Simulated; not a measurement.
An input:

```yaml
crystal:
  lattice:
    - [5.6418838193, 0.0, 0.0]
    - [0.0, 5.6418838193, 0.0]
    - [0.0, 0.0, 5.6418838193]
  atoms:
    - { symbol: Hf, position: [1.0, 0.0, 0.0] }
    - { symbol: Hf, position: [0.5, 0.5, 0.5] }
    - { symbol: Hf, position: [0.25, 0.0, 0.5] }
    - { symbol: Hf, position: [0.75, 1.0, 0.5] }
    - { symbol: Hf, position: [0.5, 0.25, 0.0] }
    - { symbol: Hf, position: [0.5, 0.75, 0.0] }
    - { symbol: Hf, position: [1.0, 0.5, 0.25] }
    - { symbol: Hf, position: [0.0, 0.5, 0.75] }
hamiltonian:
  xc: r2scan
  pseudopotentials:
    kind: paw
    paw:
      Hf: "pseudopotentials/Hf.paw"
basis:
  ecutwfc: 500
  fft_grid_basis: typed
kpoints:
  mp_grid: { grid: [6, 6, 6], shift: [0, 0, 0] }
magnetization:
  spin_polarized: false
scf:
  occupations: { method: fermi_dirac, width: 0.1 }
```

and its output:

```
Engine: dft, x86_64-unknown-linux-gnu
Pseudopotentials: kind: paw
Pseudopotential: Hf, paw, valence charge 26, recommended cutoff 500 eV (meta_gga) 
Functional definition: r2SCAN
  parameter k0 = 0.174
  parameter k1 = 0.065
  parameter a1 = 4.9479
  exchange = r2scan_x(k0 = k0, k1 = k1, a1 = a1)
  correlation = r2scan_c
Crystal: 8 atoms, lattice volume = 179.586 Å³
Basis set: ecut = 500 eV, 4553 PW (Γ), exchange–correlation on 180×180×180 points (64 copies of the dense FFT grid, shifted against one another)
Bands: 125, of which v1, the nominal top of the filled ones, is band 104 counted from 1 (103 counted from 0)
Symmetry: 48 space group operations
Space group: Pm-3n (ITA 223), of the structure as read, at distance tolerance 5.6e-5 Å
k-points: 20 of 216
Non-local potential: Hf, projectors of the file, l = 0: 3, l = 1: 2, l = 2: 2, l = 3: 3
PAW form: soft (Blöchl's): semilocal exchange-correlation on the pseudo side does not see the compensation charge
PAW frozen core: Hf, regenerated for the run's functional (the file was generated under x = pbe(κ = 0.804, μ = 0.2195149727645171), c = pbe(β = 0.06672455060314922))
PAW one-centre angular grid: Hf, 974 points (default); XC on 160 Gauss nodes
Initial density: superposition of atomic densities (neutral atoms: chi_scale 0, normalization atom), corrected by the library's trained network
Initial wavefunctions: pseudopotential atomic-orbital guess
Functional: x = r2scan, c = r2scan; τ floored in thin density (d = 2e-4 eV/Å³)
SCF iter   1: F=—  HF=-125862.501910 eV  |F-HF|=—  |Δ(HF+E_count)|=         —  Δρ=8.23e-3  dr2=9.38e-2  dr2_τ=1.31e-1  ethr=1.77e-3  ⟨swp⟩=4.0  Hψ=6989  notcnv=0  defer=3
SCF iter   2: F=—  HF=-125862.534982 eV  |F-HF|=—  |Δ(HF+E_count)|=   3.31e-2  Δρ=3.52e-3  dr2=1.38e-2  dr2_τ=6.72e-3  ethr=4.51e-5  ⟨swp⟩=2.4  Hψ=5685  notcnv=0  defer=116
SCF iter   3: F=—  HF=-125862.532914 eV  |F-HF|=—  |Δ(HF+E_count)|=   2.07e-3  Δρ=2.85e-3  dr2=8.79e-3  dr2_τ=8.63e-4  ethr=6.65e-6  ⟨swp⟩=2.1  Hψ=4330  notcnv=0  defer=116
SCF iter   4: F=—  HF=-125862.538608 eV  |F-HF|=—  |Δ(HF+E_count)|=   5.69e-3  Δρ=5.35e-4  dr2=4.16e-4  dr2_τ=5.28e-5  ethr=4.23e-6  ⟨swp⟩=2.0  Hψ=4452  notcnv=0  defer=116
SCF iter   5: F=—  HF=-125862.538810 eV  |F-HF|=—  |Δ(HF+E_count)|=   2.02e-4  Δρ=2.19e-4  dr2=1.07e-4  dr2_τ=1.39e-5  ethr=2.00e-7  ⟨swp⟩=2.0  Hψ=4495  notcnv=0  defer=116
SCF iter   6: F=—  HF=-125862.538767 eV  |F-HF|=—  |Δ(HF+E_count)|=   4.25e-5  Δρ=9.95e-5  dr2=1.67e-5  dr2_τ=2.22e-6  ethr=5.15e-8  ⟨swp⟩=2.0  Hψ=4458  notcnv=0  defer=116
SCF iter   7: F=—  HF=-125862.538644 eV  |F-HF|=—  |Δ(HF+E_count)|=   1.23e-4  Δρ=3.39e-5  dr2=1.51e-6  dr2_τ=1.89e-7  ethr=8.04e-9  ⟨swp⟩=2.0  Hψ=4504  notcnv=0  defer=116
SCF iter   8: F=—  HF=-125862.538646 eV  |F-HF|=—  |Δ(HF+E_count)|=   1.27e-6  Δρ=1.03e-5  dr2=1.11e-7  dr2_τ=5.89e-9  ethr=7.25e-10  ⟨swp⟩=2.0  Hψ=4539  notcnv=0  defer=116
SCF iter   9: F=-125862.538646 eV  HF=-125862.538646 eV  |F-HF|=3.71e-9  |Δ(HF+E_count)|=   6.25e-8  Δρ=3.19e-6  dr2=1.40e-8  dr2_τ=9.09e-10  ethr=4.81e-11  ⟨swp⟩=3.0  Hψ=6330  notcnv=0
SCF 1 converged in 9 iterations: F = -125862.538646 eV  dr2 = 1.40e-8
SCF converged after 9 iterations
Free energy (F): -125862.538646 eV
Harris-Foulkes:  -125862.538646 eV  (|F-HF|=3.71e-9)
Internal energy: -125861.983374 eV  (E = F + TS)
E sigma→0 (E₀):  -125862.261010 eV
Entropy (-TS):   -0.555272 eV (-69.409 meV/atom)
Fermi energy:    19.239806 eV
--- Per-component energies (eV) ---
  E_band       = 152.366383
  E_kinetic    = 3401.563918
  E_local      = -40838.976501  (includes V_loc(G=0)·N_el)
  E_nonlocal   = -9990.440606
  E_hartree    = 19223.171111
  E_xc         = -2266.784479
  E_vxc        = -2347.659803  (∫ρ·V_xc dr)
  E_paw        = -55617.461131  (= ΣΔE_a)
  E_vpaw       = 11364.850286  (= ΣTr[D̂ρ^β])
  E_aug_tail   = -0.000009  (compensation charges beyond the density's cutoff)
  E_vtau       = 116.691471  (kinetic-family band-sum trace: ∫τ·v_τ [+ j·A + Jᵃ·Aᵃ] dr)
  E_ewald      = -39775.627852
  E_core_change = 2.572175  (= ΣΔE_core)
  E_smearing   = -0.555272  (= −TS)
  E_closure    = -0.000000  (closes the sum)
  Σ components = -125862.538646   (vs F -125862.538646, Δ=0.00e0)
```

The run behind this (8 atoms in its input) needed 34 s on 2 threads (processor not recorded). The program was a development build.
